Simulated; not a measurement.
# PRu (Pnma): equation of state with a fit, by script

Where is the equilibrium volume of PRu (Pnma), and how stiff is it? The task is an equation of state with a fit, for PRu (Pnma).

Program: an electronic-structure code through its Python package. Level of theory: DFT PBEsol, plane waves, PAW. These are calculated values, not measurements.

**1. Starting point**

The structure is orthorhombic, space group Pnma (No. 62). Conventional cell: a = 5.533 Å, b = 3.185 Å, c = 6.131 Å, α = 90.00°, β = 90.00°, γ = 90.00°. Around P (site symmetry m) lie 6 Ru at 2.33 to 2.55 Å. Ru (site symmetry m) has 6 P at 2.33 to 2.55 Å as nearest neighbours.

The script holds or builds the structure itself.

**2. The script**

Input file eos_pru.py:

```python
import dft
import numpy as np
from scipy.optimize import curve_fit

vectors0 = np.array([
    [5.53339, 0.0, 0.0],
    [0.0, 3.18493, 0.0],
    [0.0, 0.0, 6.13126],
])
sites = [
    ("P", (0.68971, 0.25, 0.06586)),
    ("P", (0.31029, 0.75, 0.93414)),
    ("P", (0.18971, 0.25, 0.43414)),
    ("P", (0.81029, 0.75, 0.56586)),
    ("Ru", (0.48606, 0.25, 0.70712)),
    ("Ru", (0.51394, 0.75, 0.29288)),
    ("Ru", (0.98606, 0.25, 0.79288)),
    ("Ru", (0.01394, 0.75, 0.20712)),
]


def on_lattice(cell):
    crystal = dft.Crystal(lattice=dft.Lattice.of(cell))
    for symbol, position in sites:
        crystal = crystal.atom(symbol, position)
    return crystal

def vinet(v, e0, v0, b0, b1):
    eta = (v / v0) ** (1 / 3)
    return e0 + 2 * b0 * v0 / (b1 - 1) ** 2 * (2 - (5 + 3 * b1 * (eta - 1) - 3 * eta) * np.exp(-1.5 * (b1 - 1) * (eta - 1)))

volumes, energies, pressures = [], [], []
for scale in np.linspace(0.95, 1.07, 5):
    cell = vectors0 * scale ** (1 / 3)
    calc = (
        on_lattice(cell).calculation()
        .functional("pbesol")
        .pseudopotentials("paw")
        .basis(510)
        .occupations("gaussian", width=0.1)
        .kpoints(5, 9, 5)
        .stress()
    )
    report = calc.run(threads=1).report
    volumes.append(abs(np.linalg.det(cell)) / len(sites))
    energies.append(report["free_energy_ev"] / len(sites))
    pressures.append(np.trace(report["stress_gpa"]) / 3)
    print(f"V = {volumes[-1]:8.4f} A^3/atom  F = {energies[-1]:.5f} eV/atom  P = {pressures[-1]:8.3f} GPa")

guess = (min(energies), volumes[int(np.argmin(energies))], 0.5, 4.5)
(e0, v0, b0, b1), _ = curve_fit(vinet, np.array(volumes), np.array(energies), p0=guess, maxfev=20000)
print(f"Vinet fit: V0 = {v0:.4f} A^3/atom, B0 = {160.21766 * b0:.1f} GPa, B1 = {b1:.2f}")
print("largest residual", round(1000 * float(np.abs(vinet(np.array(volumes), e0, v0, b0, b1) - energies).max()), 3), "meV/atom")
```

**3. The calls as engine input**

The package turns the script's settings into the engine's input (first run):

```yaml
crystal:
  lattice:
    - [5.4395856071490645, 0.0, 0.0]
    - [0.0, 3.1309377050555396, 0.0]
    - [0.0, 0.0, 6.027320259314593]
  atoms:
    - { symbol: P, position: [0.68971, 0.25, 0.06586] }
    - { symbol: P, position: [0.31029, 0.75, 0.93414] }
    - { symbol: P, position: [0.18971, 0.25, 0.43414] }
    - { symbol: P, position: [0.81029, 0.75, 0.56586] }
    - { symbol: Ru, position: [0.48606, 0.25, 0.70712] }
    - { symbol: Ru, position: [0.51394, 0.75, 0.29288] }
    - { symbol: Ru, position: [0.98606, 0.25, 0.79288] }
    - { symbol: Ru, position: [0.01394, 0.75, 0.20712] }
basis:
  ecutwfc: 510.0
kpoints:
  mp_grid:
    grid: [5, 9, 5]
hamiltonian:
  xc: pbesol
  pseudopotentials:
    kind: paw
scf:
  occupations:
    method: gaussian
    width: 0.1
output:
  stress: true
```

**4. Running it**

The run is started by

```sh
$ python eos_pru.py
```

Standard output:

```text
V =  12.8314 A^3/atom  F = -3278.90283 eV/atom  P =    9.441 GPa
V =  13.2366 A^3/atom  F = -3278.91526 eV/atom  P =    0.642 GPa
V =  13.6418 A^3/atom  F = -3278.90726 eV/atom  P =   -6.749 GPa
V =  14.0470 A^3/atom  F = -3278.88213 eV/atom  P =  -12.948 GPa
V =  14.4522 A^3/atom  F = -3278.84262 eV/atom  P =  -18.136 GPa
Vinet fit: V0 = 13.2692 A^3/atom, B0 = 260.1 GPa, B1 = 4.70
largest residual 0.001 meV/atom
```

Run time: 54 s. Hardware: 1 thread of Intel Xeon Platinum 8488C (Sapphire Rapids), shared host; peak memory 0.65 GiB.

**5. Inputs of later runs**

The engine's inputs for some of the other runs:

Run 2, against run 1:

```diff
@@ -3,3 +3,3 @@
-    - [5.4395856071490645, 0.0, 0.0]
-    - [0.0, 3.1309377050555396, 0.0]
-    - [0.0, 0.0, 6.027320259314593]
+    - [5.496252035373962, 0.0, 0.0]
+    - [0.0, 3.1635539868007845, 0.0]
+    - [0.0, 0.0, 6.090109364134275]
```

Run 3, against run 1:

```diff
@@ -3,3 +3,3 @@
-    - [5.4395856071490645, 0.0, 0.0]
-    - [0.0, 3.1309377050555396, 0.0]
-    - [0.0, 0.0, 6.027320259314593]
+    - [5.55177349052896, 0.0, 0.0]
+    - [0.0, 3.1955112405217063, 0.0]
+    - [0.0, 0.0, 6.15162978419027]
```

Run 5, against run 1:

```diff
@@ -3,3 +3,3 @@
-    - [5.4395856071490645, 0.0, 0.0]
-    - [0.0, 3.1309377050555396, 0.0]
-    - [0.0, 0.0, 6.027320259314593]
+    - [5.659601766309082, 0.0, 0.0]
+    - [0.0, 3.25757545619788, 0.0]
+    - [0.0, 0.0, 6.271108655941516]
```

Lines on the test bed's own set-up are left out of the output.

**6. The engine's runs**

The 5 runs, in the order started:

| run | volume (Å³/atom) | energy from run 2 (meV/atom) | pressure (GPa) | SCF cycles | CPU time (s) |
| --- | --- | --- | --- | --- | --- |
| 1 | 12.831 | 12.43 | 9.44 | 6 | 9.5 |
| 2 | 13.237 | 0.00 | 0.64 | 6 | 9.9 |
| 3 | 13.642 | 7.99 | -6.75 | 6 | 11 |
| 4 | 14.047 | 33.13 | -12.95 | 6 | 10 |
| 5 | 14.452 | 72.64 | -18.14 | 6 | 12 |

Energies are free energies F = E - TS of the smeared occupations. 

**7. Outcome**

| quantity | value |
| --- | --- |
| runs compared | 5 |
| range of energy | 72.64 meV/atom |
| lowest point, volume (Å³/atom) | 13.237 |
| equilibrium volume (fit) | 13.27 Å³/atom |
| bulk modulus (fit) | 260 GPa |

In words: A third-order Birch-Murnaghan fit through the 5 points (the script's own form differs a little) has its minimum at 13.27 Å³ an atom, 1.8 % below the typed cell, with a bulk modulus of 260 GPa and dB/dP = 4.8. From that minimum the energy rises by 12.5 meV an atom on the compressed side and 72.7 meV on the expanded side. Shape and fractional positions are held along the curve, so the bulk modulus is an upper value where they are free to relax. The mesh is modest for a metal, so energies can be off by several to tens of meV an atom and pressures by half a GPa or more; differences at equal mesh fare better. Pressure is positive in compression. The structure comes from a database of computed cells and needn't be a stable or known phase.
